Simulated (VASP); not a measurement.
# TiTe2 in VASP: a series of runs, part 2 of 2

VASP 6.6.1.

### Step 3. Single point, PBE+D3(BJ)

This run uses another cell than the first one, of 136.88 Å³/atom, 1.090 times its volume.

The input, INCAR:

```
PREC = Accurate ; ENCUT = 520
EDIFF = 1E-7 ; ISMEAR = 0
SIGMA = 0.1 ; LREAL = F
LASPH = T ; NELM = 100
ALGO = Normal ; ISIF = 2
LWAVE = F ; LCHARG = F
LDIPOL = T ; IDIPOL = 3
DIPOL = 0.5 0.5 0.500 ; GGA = PE
IVDW = 12 ; NBANDS = 19
```

The input, KPOINTS:

```
Automatic mesh
0
Gamma
  6 6 1
```

The input, POSCAR:

```
TiTe2
1.0
    3.8494256000      0.0000000000      0.0000000000
   -1.9247128000      3.3337003596      0.0000000000
    0.0000000000      0.0000000000     32.0000000000
Ti Te
1 2
Direct
    0.0000000000      0.0000000000      0.5000000000
    0.3333333333      0.6666666667      0.5564675725
    0.3333333333      0.6666666667      0.4435324275
```

Potentials or basis: VASP PAW PBE potentials, release 64 (Ti_sv, Te).

On the command line:

```bash
> cat potpaw_PBE.64/Ti_sv/POTCAR potpaw_PBE.64/Te/POTCAR > POTCAR
> mpirun -np 1 vasp_std > vasp.out
```

OUTCAR:

```text
PREC = Accurate
   ENCUT = 520
   EDIFF = 1E-7
   ISMEAR = 0
   LREAL = F
   LASPH = T
   NELM = 100
   ISIF = 2
   GGA = PE
   IVDW = 12
 IVDW          = 12

 ion  position               nearest neighbor table
   1  0.000  0.000  0.500-   2 2.86   3 2.86   2 2.86   3 2.86   2 2.86   3 2.86
   2  0.333  0.667  0.556-   1 2.86   1 2.86   1 2.86   3 3.61
   3  0.333  0.667  0.444-   1 2.86   1 2.86   1 2.86   2 3.61

  LATTYP: Found a hexagonal cell.
 ALAT       =     3.8494256000
 C/A-ratio  =     8.3129285574

  Lattice vectors:

 A1 = (   3.8494256000,   0.0000000000,   0.0000000000)
 A2 = (  -1.9247128000,   3.3337003596,   0.0000000000)
 A3 = (   0.0000000000,   0.0000000000,  32.0000000000)

Analysis of symmetry for initial positions (statically):
=====================================================================
 Subroutine PRICEL returns:
 Original cell was already a primitive cell.

 Routine SETGRP: Setting up the symmetry group for a
 hexagonal supercell.

 Subroutine GETGRP returns: Found 12 space group operations
 (whereof 12 operations were pure point group operations)
 out of a pool of 24 trial point group operations.

The static configuration has the point symmetry D_3h.

Analysis of symmetry for dynamics (positions and initial velocities):
=====================================================================
 Subroutine PRICEL returns:
 Original cell was already a primitive cell.

 Routine SETGRP: Setting up the symmetry group for a
 hexagonal supercell.

 Subroutine GETGRP returns: Found 12 space group operations
 (whereof 12 operations were pure point group operations)
 out of a pool of 24 trial point group operations.

The dynamic configuration has the point symmetry D_3h.

 Subroutine INISYM returns: Found 12 space group operations
 (whereof 12 operations are pure point group operations),
 and found     1 'primitive' translations

----------------------------------------------------------------------------------------

                                     Primitive cell

  volume of cell :     410.6506

  direct lattice vectors                    reciprocal lattice vectors
     3.849425600  0.000000000  0.000000000     0.259779017  0.149983486  0.000000000
    -1.924712800  3.333700360  0.000000000     0.000000000  0.299966971  0.000000000
     0.000000000  0.000000000 32.000000000     0.000000000  0.000000000  0.031250000

  length of vectors
     3.849425600  3.849425600 32.000000000     0.299966971  0.299966971  0.031250000

  position of ions in fractional coordinates (direct lattice)
     0.000000000  0.000000000  0.500000000
     0.333333333  0.666666667  0.556467572
     0.333333333  0.666666667  0.443532428

  ion indices of the primitive-cell ions
   primitive index   ion index
                 1           1
                 2           2
                 3           3

----------------------------------------------------------------------------------------

 KPOINTS: Automatic mesh

Automatic generation of k-mesh.
 Grid dimensions read from file:
 generate k-points for:    6    6    1

 Generating k-lattice:

  Cartesian coordinates                     Fractional coordinates (reciprocal lattice)
[... 22 lines left out ...]
  0.333333  0.166667  0.000000     12.000000
  0.333333  0.333333  0.000000      2.000000
   k-points           NKPTS =      7   k-points in BZ     NKDIM =      7   number of bands    NBANDS=     19
   number of dos      NEDOS =    301   number of ions     NIONS =      3
   total plane-waves  NPLWV = 216000
   dimension x,y,z NGX =    30 NGY =   30 NGZ =  240
   dimension x,y,z NGXF=    60 NGYF=   60 NGZF=  480
   ions per type =               1   2
   NGX,Y,Z   is equivalent  to a cutoff of  12.96, 12.96, 12.47 a.u.
   NGXF,Y,Z  is equivalent  to a cutoff of  25.91, 25.91, 24.94 a.u.
 SYSTEM =  unknown system
   PREC   = accura    normal or accurate (medium, high low for compatibility)
   ISTART =      0    job   : 0-new  1-cont  2-samecut
   ICHARG =      2    charge: 1-file 2-atom 10-const
   ISPIN  =      1    spin polarized calculation?
   LNONCOLLINEAR =      F non collinear calculations
   LSORBIT =      F    spin-orbit coupling
   LASPH  =      T    aspherical Exc in radial PAW
   ENCUT  =  520.0 eV  38.22 Ry    6.18 a.u.   7.16  7.16 59.50*2*pi/ulx,y,z
   NELM   =    100;   NELMIN=  2; NELMDL= -5     # of ELM steps
   EDIFF  = 0.1E-06   stopping-criterion for ELM
   LREAL  =      F    real-space projection
   EDIFFG = 0.1E-05   stopping-criterion for IOM
   NSW    =      0    number of steps for IOM
   IBRION =     -1    ionic relax: 0-MD 1-quasi-New 2-CG
   NFREE  =      0    steps in history (QN), initial steepest desc. (CG)
   ISIF   =      2    stress and relaxation
   ISYM   =      2    0-nonsym 1-usesym 2-fastsym
   POTIM  = 0.5000    time-step for ionic-motion
   TEBEG  =    0.0;   TEEND  =   0.0 temperature during run
   PSTRESS=    0.0 pullay stress
   NELECT =      24.0000    total number of electrons
   NUPDOWN=      -1.0000    fix difference up-down
   EMIN   =  10.00;   EMAX   =-10.00  energy-range for DOS
   EFERMI =   0.00;   METHOD = LEGACY
   ISMEAR =     0;   SIGMA  =   0.10  broadening in eV -4-tet -1-fermi 0-gaus
   EFERMI_NEDOS =   21; number of points for ismear=-14 and -15
   IALGO  =     38    algorithm
   IMIX   =      4    mixing-type and parameters
     AMIX     =   0.40;   BMIX     =  1.00
     AMIX_MAG =   1.60;   BMIX_MAG =  1.00
  volume/ion in A,a.u.               =     136.88       923.74
  Fermi-wavevector in a.u.,A,eV,Ry     =   0.635313  1.200568  5.491619  0.403623
  Thomas-Fermi vector in A             =   1.699604
   LORBIT       =      0    0 simple, 1 ext, 2 COOP (PROOUT), +10 PAW based schemes
   GGA     = PE    functional components
   LHFCALC =     F    Hartree Fock is set to
   AEXX    =    0.0000 exact exchange contribution
   IVDW    =    12    specifies the selected vdW correction
   LEPSILON=     F    determine dielectric tensor
   LRPA    =     F    only Hartree local field effects (RPA)
 non-spin polarized calculation
 Gauss-broadening in eV      SIGMA  =   0.10
  energy-cutoff  :      520.00
  volume of cell :      410.65
 maximum number of plane-waves:     11151
 NGX is ok and might be reduce to    30
   NGX = 15   NGY = 15   NGZ =119

 dipolmoment           0.000000      0.000000      0.000000 electrons x Angstroem

 number of electron      23.9999998 magnetization

 dipolmoment           0.000000      0.000000     -0.000000 electrons x Angstroem

 Free energy of the ion-electron system (eV)
  ---------------------------------------------------
  ext. energy  EPLUGINS =         0.00000000
  ---------------------------------------------------
  free energy    TOTEN  =       -15.81146419 eV

  energy without entropy =      -15.81085544  energy(sigma->0) =      -15.81115981

 E-fermi :  -2.9754     XC(G=0):  -2.3730

 val. band max:       -3.1303288057   @ k =   0.0000   0.0000   0.0000
 cond. band min:      -2.8024632904   @ k =   0.5000   0.0000   0.0000
 fundamental gap:      0.3278655153
 Fermi energy:        -2.9753845664

 k-point     1 :       0.0000    0.0000    0.0000
  band No.  band energies     occupation
      1     -60.3398      2.00000
      2     -36.6190      2.00000
      3     -36.6190      2.00000
      4     -36.4615      2.00000
      5     -14.3945      2.00000
      6     -13.5907      2.00000
[... 131 lines left out ...]
      6     -12.5255      2.00000
[... 11 lines left out ...]
     18       1.5759      0.00000
     19       2.1296      0.00000

------------------------ aborting loop because EDIFF is reached ----------------------------------------

 vacuum level on the upper side and lower side of the slab       (xc-potential included)        -0.007        -0.007

 Edisp (eV)   -0.96998

 E8    (eV) :    -0.4750

  FORCE on cell =-STRESS in cart. coord.  units (eV):
  Direction    XX          YY          ZZ          XY          YZ          ZX
  --------------------------------------------------------------------------------------
  -------------------------------------------------------------------------------------
  Total      -2.81483    -2.81483    -2.07311     0.00000     0.00000     0.00000
  in kB     -10.98222   -10.98222    -8.08835     0.00000     0.00000     0.00000
  external pressure =      -10.02 kB  Pullay stress =        0.00 kB

 VOLUME and BASIS-vectors are now :
 -----------------------------------------------------------------------------
  energy-cutoff  :      520.00
  volume of cell :      410.65
      direct lattice vectors                 reciprocal lattice vectors
     3.849425600  0.000000000  0.000000000     0.259779017  0.149983486  0.000000000
    -1.924712800  3.333700360  0.000000000     0.000000000  0.299966971  0.000000000
     0.000000000  0.000000000 32.000000000     0.000000000  0.000000000  0.031250000

 POSITION                                       TOTAL-FORCE (eV/Angst)
 -----------------------------------------------------------------------------------
      0.00000      0.00000     16.00000        -0.000000      0.000000      0.000000
     -0.00000      2.22247     17.80696         0.000000     -0.000000     -0.570815
     -0.00000      2.22247     14.19304        -0.000000     -0.000000      0.570815
 -----------------------------------------------------------------------------------
    total drift:                                0.000000     -0.000000     -0.000000

  FREE ENERGIE OF THE ION-ELECTRON SYSTEM (eV)
  ---------------------------------------------------
  free  energy   TOTEN  =       -16.7814489370 eV

  energy  without entropy=      -16.7808401858  energy(sigma->0) =      -16.78114456

 vacuum level on the upper side and lower side of the slab         2.310         2.310
```

OSZICAR:

```text
N       E                     dE             d eps       ncg     rms          rms(c)
DAV:   1     0.147285882785E+03    0.14729E+03   -0.97468E+03   330   0.899E+02
DAV:   2     0.147630416986E+01   -0.14581E+03   -0.14361E+03   354   0.211E+02
DAV:   3    -0.174458354392E+02   -0.18922E+02   -0.18805E+02   481   0.684E+01
[... 20 lines left out ...]
DAV:  24    -0.158114630572E+02   -0.11881E-05   -0.11571E-08   213   0.479E-04    0.248E-04
DAV:  25    -0.158114635583E+02   -0.50109E-06   -0.93809E-09   229   0.338E-04    0.252E-04
DAV:  26    -0.158114639032E+02   -0.34485E-06   -0.16415E-09   189   0.311E-04    0.188E-04
DAV:  27    -0.158114641022E+02   -0.19904E-06    0.16162E-10   178   0.142E-04    0.138E-04
DAV:  28    -0.158114641887E+02   -0.86539E-07    0.11120E-09   178   0.973E-05
   1 F= -.16781449E+02 E0= -.16781145E+02  d E =-.608751E-03
```

Run time: 2.3 min. Hardware: 1 thread of Intel Xeon Platinum 8488C (Sapphire Rapids), shared host; peak memory 0.51 GiB.

Results:

```yaml
Free_energy: -16.7814 eV
Largest_force: 0.571 eV/Å
Band_gap_on_the_k_mesh: 0.33 eV, indirect (least direct gap 0.68 eV)
Dispersion_energy_per_atom: -0.323 eV
```

Forces on the atoms (eV/Å):
```
Ti   0.000  0.000  0.000
Te   0.000  0.000 -0.571
Te   0.000  0.000  0.571
```

Levels at points of the mesh, in eV from the valence-band top:
```
           k point  band 10  band 11  band 12  band 13  band 14  band 15
(0.00, 0.00, 0.00)    -0.68     0.00     0.00     0.97     2.61     2.61
(0.50, 0.00, 0.00)    -1.11    -0.50    -0.35     0.33     1.54     1.80
```

Caveat: spin-orbit coupling is left out, which moves the levels of the heavy elements.
